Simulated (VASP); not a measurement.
Crystal: LuN.

```
CELL_PARAMETERS angstrom
0.02179 2.36891 2.36891
2.36891 0.02179 2.36891
2.39070 2.39070 0.00000
ATOMIC_POSITIONS crystal
Lu 0.00000 0.00000 0.00000
N 0.50000 0.50000 0.50000
```

The cell was built by a generator and needn't be a form met in nature.

The cell isn't the ideal one: shear_xy strain +1.8%.

Base run:

| Item | Value |
| --- | --- |
| Program | VASP 6.6.1 |
| Functional | r2SCAN |
| Potentials or basis | VASP PAW PBE potentials, release 64 (Lu, N) |
| Cutoff | 520 eV |
| k mesh | 10 × 10 × 10 |
| Occupations | fermi-dirac, width 0.02 eV |
| Spin | no spin polarisation |

Its results: band gap on the k mesh 0.18 eV, indirect (least direct gap 0.84 eV); pressure 1.4 GPa.

Task: The run is repeated on the same cell with these changes: functional from r2SCAN to PBE; further incar settings from ALGO = Normal; EDIFF = 1e-06; NBANDS = 22 to ALGO = Fast; EDIFF = 1e-06; NBANDS = 22. What comes out?

Result: Band gap on the k mesh none (metal or under the smearing width); pressure 3.4 GPa.

Caveats: the PAW data sets were made with another functional, which shifts forces and pressure a little (some runs); spin-orbit coupling is left out, which moves the levels of the heavy elements (some runs).

A k mesh can miss the band edges.

Wall-clock times with 2 atoms in the input: PBE single point, 2.5 min; r2SCAN single point, 6.2 min. They ran on one MPI rank of AMD EPYC 9R14 (Zen 4). Launch command: `mpirun -np 1 vasp_std > vasp.out`. The times give a sense of scale, and aren't a controlled comparison. The hosts were shared, so the times are rough.
